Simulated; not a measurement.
LaYN2, ordered on the wurtzite lattice (P3m1) with 4 atoms a cell, relaxed with r2SCAN: 4 runs, each a calculation of independent-particle optics. The symmetry is P3m1 (No. 156, trigonal); conventional cell a = 4.052 Å, c = 5.543 Å, 19.70 Å³ an atom. Around Y lie 4 N at 2.25–2.36 Å; around La lie 4 N at 2.38–2.55 Å; around N lie 1 Y at 2.25 Å and 3 La at 2.38 Å; around N lie 3 Y at 2.36 Å and 1 La at 2.55 Å. All values are calculated for a non-magnetic cell, which may be hypothetical.

```
Y La N
1.0
     4.05155    0.00000    0.00000
    -2.02578    3.50875    0.00000
     0.00000    0.00000    5.54344
Y La N
1 1 2
Direct
  0.33333 0.66667 0.97675
  0.66667 0.33333 0.46486
  0.33333 0.66667 0.38338
  0.66667 0.33333 0.92500
```

On meshes this coarse, single peaks can be features of the mesh. No local fields, no excitons; the zone sum runs over the cells of the mesh, and ε∞ includes the bands left out of the spectrum. Up to four peaks are listed, those above 15 % of the tallest and inside the complete range; the four can differ from row to row. Rows marked drawn have settings drawn at random (some not listed).

```tsv
functional	k mesh	broadening (eV)	scissors (eV)	range (eV)	settings	direct gap on the mesh before scissors (eV)	ε∞ xx	ε∞ yy	ε∞ zz	complete up to (eV)	tallest peaks of mean ε₂ (eV)
r2SCAN	6×6×4	0.1	0.00	0–14	chosen	2.29	6.61	6.61	6.38	14.0	4.10 4.55 5.25 5.85
PBE	6×6×4	0.1	1.05 (to HSE06)	0–14	chosen	1.91	6.30	6.30	6.16	14.0	4.75 5.15 5.80 6.30
PBEsol	6×6×4	0.15	0.00	2–30	drawn	1.83	7.57	7.57	7.41	30.0	3.80 7.80 17.40 23.20
```

**Question.** Estimate from these rows what the further settings give.
```
functional  k mesh  broadening (eV)  scissors (eV)  range (eV)  settings
       PBE   6×6×4              0.1           0.00        0–14    chosen
```

**Answer.**
```
functional  k mesh  broadening (eV)  scissors (eV)  range (eV)  settings  direct gap on the mesh before scissors (eV)  ε∞ xx  ε∞ yy  ε∞ zz  complete up to (eV)  tallest peaks of mean ε₂ (eV)
       PBE   6×6×4              0.1           0.00        0–14    chosen                                         1.91   7.37   7.37   7.21                 14.0            3.70 4.10 4.75 5.25
```

The fundamental gap is indirect (1.81 eV with PBE on 6×6×4); the table holds the direct one. The two differ by only 0.10 eV.

The runs are scalar-relativistic, without spin-orbit coupling.

Cost: 4 timed runs behind this (inputs of 4 atoms) needed 43 to 99 s of wall time each, on 4 threads of Arm Neoverse V2. Launch command: `dft run input.yaml --threads 4 --pin off --max-ram 3686MiB --backend cpu --events-out ev --progress --plain --runs-dir out`. The hosts were shared, so the times are rough. The program was a development build.
